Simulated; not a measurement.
CsGeBr₃, cubic perovskite, relaxed with r2SCAN. It is cubic, Pm-3m (No. 221); conventional cell a = 5.557 Å, 34.33 Å³ an atom. Cs is surrounded by 12 Br at 3.93 Å; Ge is surrounded by 6 Br at 2.78 Å; Br is surrounded by 2 Ge at 2.78 Å and 4 Cs at 3.93 Å.

The axes x, y and z are those of this cell:
```yaml
crystal:
  lattice:
    - [5.55742, 0.00000, 0.00000]
    - [0.00000, 5.55742, 0.00000]
    - [0.00000, 0.00000, 5.55742]
  atoms:
    - { symbol: Cs, position: [0.00000, 0.00000, 0.00000] }
    - { symbol: Ge, position: [0.50000, 0.50000, 0.50000] }
    - { symbol: Br, position: [0.50000, 0.50000, 0.00000] }
    - { symbol: Br, position: [0.50000, 0.00000, 0.50000] }
    - { symbol: Br, position: [0.00000, 0.50000, 0.50000] }
```

Unstrained: With PBE the gap is 0.632 eV and direct, at R. r2SCAN gives a direct gap of 0.750 eV at R. With HSE06 the gap is 1.099 eV and direct, at R. Meshes: PBE 6×6×6, r2SCAN 6×6×6, HSE06 4×4×4. Strains are changes of length per length. After each strain the atoms were relaxed again with r2SCAN within the symmetry that the strain leaves, so tilts or polar shifts that break it weren't tested; points keep the names that they have in the unstrained zone. Values at 0 K without nuclear motion; spin polarisation is off, and the phase may be a hypothetical one.

**Question.** For epitaxial +2.5 % in the xy plane, how far does the free direction move, and what happens to the gap?

**Answer.** The normal strain at zero normal stress is -0.94 %, 0.38 of the in-plane strain with the sign turned. PBE: the gap goes from 0.632 to 0.722 eV (+0.090 eV). r2SCAN: the gap goes from 0.750 to 0.848 eV (+0.098 eV). HSE06: the gap goes from 1.099 to 1.211 eV (+0.112 eV).

**Question.** Estimate what uniaxial +2.0 % along x, other directions held does to the gap.

**Answer.** PBE: the gap goes from 0.632 to 0.633 eV (+0.001 eV). r2SCAN: the gap goes from 0.750 to 0.752 eV (+0.002 eV). HSE06: the gap goes from 1.099 to 1.110 eV (+0.011 eV). The r2SCAN energy rises by 2.9 meV an atom.

**Question.** Estimate what uniaxial -1.0 % along z, other directions held does to the gap.

**Answer.** PBE: the gap goes from 0.632 to 0.560 eV (-0.072 eV). r2SCAN: the gap goes from 0.750 to 0.673 eV (-0.077 eV). HSE06: the gap goes from 1.099 to 1.019 eV (-0.080 eV). The r2SCAN energy rises by 0.2 meV an atom.

**Question.** Apply isotropic +2.5 % on every length. How far does the gap move, against the unstrained cell?

**Answer.** PBE: the gap goes from 0.632 to 0.946 eV (+0.314 eV). r2SCAN: the gap goes from 0.750 to 1.088 eV (+0.338 eV). HSE06: the gap goes from 1.099 to 1.460 eV (+0.361 eV). The r2SCAN energy rises by 17.0 meV an atom.

Spin-orbit coupling is left out.

The meshes of the hybrids are coarse, so their gaps aren't converged to the digits shown.

Wall times with 5 atoms in the input: PBE single point (5 runs), 9.1 to 19 s each; r2SCAN single point (5 runs), 21 to 40 s each; HSE06 single point (5 runs), 6 to 9.2 min each. They ran on 2 threads (processor not recorded). Launch command: `dft run input.yaml --threads 2 --pin off --max-ram 2211MiB --backend cpu --events-out ev --progress --plain --runs-dir out`. Each time covers all that its run computed. The program was a development build.
